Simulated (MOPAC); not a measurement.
# PM7 on WSe2: a test of settings, part 2 of 2

Which settings matter? One reference run, then one change at a time; some changes are unwise on purpose.

MOPAC 23.2.5.

### Step 6. Change: method = PM6-D3H4

Input file run.mop:

```
PM6-D3H4 1SCF GRADIENTS AUX(PRECISION=6) THREADS=1
crystal as a cluster of 3x3x1 conventional cells

W -0.000000 1 1.913583 1 9.000000 1
Se 1.657211 1 0.956791 1 10.660885 1
Se 1.657211 1 0.956791 1 7.339115 1
W -1.657211 1 4.783957 1 9.000000 1
Se -0.000000 1 3.827165 1 10.660885 1
Se -0.000000 1 3.827165 1 7.339115 1
W -3.314422 1 7.654331 1 9.000000 1
Se -1.657211 1 6.697539 1 10.660885 1
Se -1.657211 1 6.697539 1 7.339115 1
W 3.314422 1 1.913583 1 9.000000 1
Se 4.971634 1 0.956791 1 10.660885 1
Se 4.971634 1 0.956791 1 7.339115 1
W 1.657211 1 4.783957 1 9.000000 1
Se 3.314422 1 3.827165 1 10.660885 1
Se 3.314422 1 3.827165 1 7.339115 1
W -0.000000 1 7.654331 1 9.000000 1
Se 1.657211 1 6.697539 1 10.660885 1
Se 1.657211 1 6.697539 1 7.339115 1
W 6.628845 1 1.913583 1 9.000000 1
Se 8.286056 1 0.956791 1 10.660885 1
Se 8.286056 1 0.956791 1 7.339115 1
W 4.971634 1 4.783957 1 9.000000 1
Se 6.628845 1 3.827165 1 10.660885 1
Se 6.628845 1 3.827165 1 7.339115 1
W 3.314422 1 7.654331 1 9.000000 1
Se 4.971634 1 6.697539 1 10.660885 1
Se 4.971634 1 6.697539 1 7.339115 1
Tv 9.943267 1 0.000000 1 0.000000 1
Tv -4.971634 1 8.611122 1 0.000000 1
```

The run is started by

```sh
$ mopac run.mop
```

Output (excerpt; [...] marks lines left out):

```text
[...]
           Empirical Formula: W9 Se18  =    27 atoms
[...]
     SCF FIELD WAS ACHIEVED
[...]
                                                       MOPAC v23.2.5 Linux
          FINAL HEAT OF FORMATION =       1632.97589 KCAL/MOL =    6832.37114 KJ/MOL
          GRADIENT NORM           =       2120.11389          =       408.01613 PER ATOM
          IONIZATION POTENTIAL    =          4.074720 EV
          HOMO LUMO ENERGIES (EV) =         -4.075 -0.676
          NO. OF FILLED LEVELS    =         81
          MOLECULAR WEIGHT        =       3075.9300         POINT GROUP:  C2v
          SCF CALCULATIONS        =          1
          WALL-CLOCK TIME         =      6.938 SECONDS
          COMPUTATION TIME        =      6.917 SECONDS
[...]
              NET ATOMIC CHARGES AND DIPOLE CONTRIBUTIONS
  ATOM NO.   TYPE          CHARGE      No. of ELECS.   s-Pop       p-Pop       d-Pop
    1          W           0.094918        5.9051     0.96919     2.91616     2.01973
    2         Se          -0.048926        6.0489     1.95688     4.09205
    3         Se          -0.048926        6.0489     1.95688     4.09205
    4          W           0.094744        5.9053     0.96947     2.92283     2.01295
    5         Se          -0.050246        6.0502     1.95693     4.09331
    6         Se          -0.050246        6.0502     1.95693     4.09331
    7          W           0.099805        5.9002     0.96847     2.90108     2.03065
    8         Se          -0.049597        6.0496     1.95689     4.09271
    9         Se          -0.049597        6.0496     1.95689     4.09271
   10          W           0.096959        5.9030     0.96906     2.91928     2.01470
   11         Se          -0.049191        6.0492     1.95686     4.09233
   12         Se          -0.049191        6.0492     1.95686     4.09233
[...]
 * JOB ENDED NORMALLY *
[...]
```

Run time: 7.1 s. Hardware: 1 thread of Arm Neoverse V2, shared host; peak memory 0.02 GiB.

Totals of another method or basis aren't compared here. The state is unphysical (a heat of formation of +60 kcal/mol an atom), so these numbers say nothing of the crystal.

### Step 7. Change: SCFCRT = 1e-2

run.mop: that of step 6 with these lines changed.

```diff
@@ -1,2 +1,2 @@
-PM6-D3H4 1SCF GRADIENTS AUX(PRECISION=6) THREADS=1
+PM7 1SCF SCFCRT=1.D-2 GRADIENTS AUX(PRECISION=6) THREADS=1
 crystal as a cluster of 3x3x1 conventional cells
```

The run is started by

```sh
$ mopac run.mop
```

Output (excerpt; [...] marks lines left out):

```text
[...]
           Empirical Formula: W9 Se18  =    27 atoms
[...]
     SCF FIELD WAS ACHIEVED
[...]
                                                       MOPAC v23.2.5 Linux
          FINAL HEAT OF FORMATION =      19154.13327 KCAL/MOL =   80140.89358 KJ/MOL
          Calculated Heat of Formation is very large, re-run using keyword 'CHECK'
          GRADIENT NORM           =       8965.57863          =       1725.42648 PER ATOM
          IONIZATION POTENTIAL    =          6.985208 EV
          HOMO LUMO ENERGIES (EV) =         -6.985 -2.330
          NO. OF FILLED LEVELS    =         81
          MOLECULAR WEIGHT        =       3075.9300         POINT GROUP:  C2v
          SCF CALCULATIONS        =          1
          WALL-CLOCK TIME         =      1.133 SECONDS
          COMPUTATION TIME        =      1.130 SECONDS
[...]
              NET ATOMIC CHARGES AND DIPOLE CONTRIBUTIONS
  ATOM NO.   TYPE          CHARGE      No. of ELECS.   s-Pop       p-Pop       d-Pop
    1          W          -0.155818        6.1558     0.76721     1.60773     3.78087
    2         Se           0.075224        5.9248     1.93071     3.99407
    3         Se           0.075224        5.9248     1.93071     3.99407
    4          W          -0.147737        6.1477     0.76706     1.60328     3.77740
    5         Se           0.077144        5.9229     1.93070     3.99216
    6         Se           0.077144        5.9229     1.93070     3.99216
    7          W          -0.151493        6.1515     0.76716     1.60547     3.77886
    8         Se           0.078010        5.9220     1.93068     3.99131
    9         Se           0.078010        5.9220     1.93068     3.99131
   10          W          -0.146283        6.1463     0.76711     1.60296     3.77622
   11         Se           0.074854        5.9251     1.93061     3.99454
   12         Se           0.074854        5.9251     1.93061     3.99454
[...]
 * JOB ENDED NORMALLY *
[...]
```

Run time: 1.3 s. Hardware: 1 thread of Arm Neoverse V2, shared host; peak memory 0.015 GiB.

Against the reference run the gap moves by -0.37 eV and the energy by +471.1 meV/atom. The state is unphysical (a heat of formation of +709 kcal/mol an atom), so these numbers say nothing of the crystal.

### Step 8. Change: cluster = 1x1x1

Input file run.mop:

```
PM7 1SCF GRADIENTS AUX(PRECISION=6) THREADS=1
crystal as a cluster of 1x1x1 conventional cells

W -0.000000 1 1.913583 1 9.000000 1
Se 1.657211 1 0.956791 1 10.660885 1
Se 1.657211 1 0.956791 1 7.339115 1
Tv 3.314422 1 0.000000 1 0.000000 1
Tv -1.657211 1 2.870374 1 0.000000 1
```

The run is started by

```sh
$ mopac run.mop
```

Output (excerpt; [...] marks lines left out):

```text
[...]
           Empirical Formula: W Se2  =     3 atoms
[...]
     SCF FIELD WAS ACHIEVED
[...]
                                                       MOPAC v23.2.5 Linux
          FINAL HEAT OF FORMATION =       2546.02098 KCAL/MOL =   10652.55178 KJ/MOL
          GRADIENT NORM           =       3055.51786          =       1764.10409 PER ATOM
          IONIZATION POTENTIAL    =          7.842954 EV
          HOMO LUMO ENERGIES (EV) =         -7.843 -3.883
          NO. OF FILLED LEVELS    =          9
          MOLECULAR WEIGHT        =        341.7700         POINT GROUP:  C2v
          SCF CALCULATIONS        =          1
          WALL-CLOCK TIME         =      0.125 SECONDS
          COMPUTATION TIME        =      0.124 SECONDS
[...]
                             CARTESIAN COORDINATES
   1    W       -0.000000000     1.913583000     9.000000000
   2   Se        1.657211000     0.956791000    10.660885000
   3   Se        1.657211000     0.956791000     7.339115000
           Empirical Formula: W Se2  =     3 atoms
[...]
              NET ATOMIC CHARGES AND DIPOLE CONTRIBUTIONS
  ATOM NO.   TYPE          CHARGE      No. of ELECS.   s-Pop       p-Pop       d-Pop
    1          W           0.307298        5.6927     0.79406     0.55501     4.34362
    2         Se          -0.153649        6.1536     1.92009     4.23356
    3         Se          -0.153649        6.1536     1.92009     4.23356
[...]
 * JOB ENDED NORMALLY *
[...]
```

Wall time 0.16 s (1 thread of Arm Neoverse V2, shared host); peak memory 0.013 GiB.

Against the reference run the gap moves by -1.07 eV and the energy by +6510.0 meV/atom. One cell at the zone centre alone can't describe the crystal. The state is unphysical (a heat of formation of +849 kcal/mol an atom), so these numbers say nothing of the crystal.

### Step 9. Change: cluster = 4x4x1

Input file run.mop:

```
PM7 1SCF GRADIENTS AUX(PRECISION=6) THREADS=1
crystal as a cluster of 4x4x1 conventional cells

W -0.000000 1 1.913583 1 9.000000 1
Se 1.657211 1 0.956791 1 10.660885 1
Se 1.657211 1 0.956791 1 7.339115 1
W -1.657211 1 4.783957 1 9.000000 1
Se -0.000000 1 3.827165 1 10.660885 1
Se -0.000000 1 3.827165 1 7.339115 1
W -3.314422 1 7.654331 1 9.000000 1
Se -1.657211 1 6.697539 1 10.660885 1
Se -1.657211 1 6.697539 1 7.339115 1
W -4.971634 1 10.524705 1 9.000000 1
Se -3.314422 1 9.567913 1 10.660885 1
Se -3.314422 1 9.567913 1 7.339115 1
W 3.314422 1 1.913583 1 9.000000 1
Se 4.971634 1 0.956791 1 10.660885 1
Se 4.971634 1 0.956791 1 7.339115 1
W 1.657211 1 4.783957 1 9.000000 1
Se 3.314422 1 3.827165 1 10.660885 1
Se 3.314422 1 3.827165 1 7.339115 1
W -0.000000 1 7.654331 1 9.000000 1
Se 1.657211 1 6.697539 1 10.660885 1
Se 1.657211 1 6.697539 1 7.339115 1
W -1.657211 1 10.524705 1 9.000000 1
Se -0.000000 1 9.567913 1 10.660885 1
Se -0.000000 1 9.567913 1 7.339115 1
W 6.628845 1 1.913583 1 9.000000 1
Se 8.286056 1 0.956791 1 10.660885 1
Se 8.286056 1 0.956791 1 7.339115 1
W 4.971634 1 4.783957 1 9.000000 1
Se 6.628845 1 3.827165 1 10.660885 1
Se 6.628845 1 3.827165 1 7.339115 1
W 3.314422 1 7.654331 1 9.000000 1
Se 4.971634 1 6.697539 1 10.660885 1
Se 4.971634 1 6.697539 1 7.339115 1
W 1.657211 1 10.524705 1 9.000000 1
Se 3.314422 1 9.567913 1 10.660885 1
Se 3.314422 1 9.567913 1 7.339115 1
W 9.943267 1 1.913583 1 9.000000 1
Se 11.600479 1 0.956791 1 10.660885 1
Se 11.600479 1 0.956791 1 7.339115 1
W 8.286056 1 4.783957 1 9.000000 1
Se 9.943267 1 3.827165 1 10.660885 1
Se 9.943267 1 3.827165 1 7.339115 1
W 6.628845 1 7.654331 1 9.000000 1
Se 8.286056 1 6.697539 1 10.660885 1
Se 8.286056 1 6.697539 1 7.339115 1
W 4.971634 1 10.524705 1 9.000000 1
Se 6.628845 1 9.567913 1 10.660885 1
Se 6.628845 1 9.567913 1 7.339115 1
Tv 13.257690 1 0.000000 1 0.000000 1
Tv -6.628845 1 11.481496 1 0.000000 1
```

The run is started by

```sh
$ mopac run.mop
```

Output:

```text
[... start of the log left out ...]
    29        Se          6.6288      3.8272     10.6609
    30        Se          6.6288      3.8272      7.3391
    31         W          3.3144      7.6543      9.0000
    32        Se          4.9716      6.6975     10.6609
    33        Se          4.9716      6.6975      7.3391
    34         W          1.6572     10.5247      9.0000
    35        Se          3.3144      9.5679     10.6609
    36        Se          3.3144      9.5679      7.3391
    37         W          9.9433      1.9136      9.0000
    38        Se         11.6005      0.9568     10.6609
    39        Se         11.6005      0.9568      7.3391
    40         W          8.2861      4.7840      9.0000
    41        Se          9.9433      3.8272     10.6609
    42        Se          9.9433      3.8272      7.3391
    43         W          6.6288      7.6543      9.0000
    44        Se          8.2861      6.6975     10.6609
    45        Se          8.2861      6.6975      7.3391
    46         W          4.9716     10.5247      9.0000
    47        Se          6.6288      9.5679     10.6609
    48        Se          6.6288      9.5679      7.3391

 General Reference for PM7:
 "Optimization of Parameters for Semiempirical Methods VI: More Modifications to the
 NDDO Approximations and Re-optimization of Parameters", J. J. P. Stewart, J. Mol. Mod., 1:32, 19 (2013)

           Empirical Formula: W16 Se32  =    48 atoms

      RHF CALCULATION, NO. OF DOUBLY OCCUPIED LEVELS = 144

 ALL CONVERGERS ARE NOW FORCED ON
 SHIFT=10, PULAY ON, CAMP-KING ON
 AND ITERATION COUNTER RESET
```

It took 5 min on 1 thread of Arm Neoverse V2, shared host.

The run met its time limit.

### Step 10. What moved

This closing draws on all 2 parts.

| change | ends | gap (eV) | energy (meV/atom) | pressure (GPa) | time |
| --- | --- | --- | --- | --- | --- |
| none | converged | 5.03 | 0 | – | 26 s |
| method = MNDOD | refused | – | – | – | 0.04 s |
| CUTOFP = 10 | converged | 0.00 | 0.0 | – | 31 s |
| method = MNDO | refused | – | – | – | 0.04 s |
| method = PM6-D3H4 | converged | -1.63 | – | – | 7.1 s |
| SCFCRT = 1e-2 | converged | -0.37 | +471.1 | – | 1.3 s |
| cluster = 1x1x1 | converged | -1.07 | +6510.0 | – | 0.16 s |
| cluster = 4x4x1 | time limit | – | – | – | 5 min |

The first row holds values, the others changes from it. Keys are the program's: temperature in eV (tblite) or K (CP2K), cutoffs in Ry, CUTOFP in Å. Among the numerical settings, cluster = 1x1x1 moves the energy most (+6510.0 meV/atom). 3 of the 7 changes gave no result. The reference state itself is unphysical, so no row gives a property of the crystal; the table shows only how the method answers to its settings.
